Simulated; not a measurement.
Two states of VO

```yaml
crystal:
  lattice:
    - [4.32715, 2.16357, 2.16357]
    - [2.16357, 4.32715, 2.16357]
    - [2.16357, 2.16357, 4.32715]
  atoms:
    - { symbol: V, position: [0.00000, 0.00000, 0.00000] }
    - { symbol: V, position: [0.50000, 0.50000, 0.50000] }
    - { symbol: O, position: [0.25000, 0.25000, 0.25000] }
    - { symbol: O, position: [0.75000, 0.75000, 0.75000] }
```

Level: PBE, with U_eff = 6.76 eV on V d (all-electron-ortho-atomic projectors); 420 eV; 7×7×7 Γ-centred mesh; gaussian occupations (width 0.0819 eV); the program, fixed geometry.

State A: V1 up, V2 down (collinear spin). State B: V1 up, V2 up (collinear spin).

Problem. Compare the two self-consistent states.

Solution. State A is lower by 74.1 meV an atom at zero smearing.

```json
{"state": "A", "free energy (meV/atom)": "0.0", "largest moment in a small sphere (μB)": "2.30", "net moment (μB/cell)": "0.00", "gap on mesh (eV)": "3.71", "pressure (GPa)": "20.3", "largest force (eV/Å)": "0.00"}
{"state": "B", "free energy (meV/atom)": "74.1", "largest moment in a small sphere (μB)": "2.32", "net moment (μB/cell)": "6.00", "gap on mesh (eV)": "2.72", "pressure (GPa)": "24.0", "largest force (eV/Å)": "0.00"}
```

Origin: a known structure type with other elements, at an estimated volume, so it need not be a known compound. Caveats: atoms or cell far from equilibrium; an odd or shifted mesh can miss the band edges, so this level's true gap may be smaller.

Timing: two timed runs behind this (inputs of 4 atoms) took 21 s of wall time each, on one thread (processor not recorded). The program was a development build.
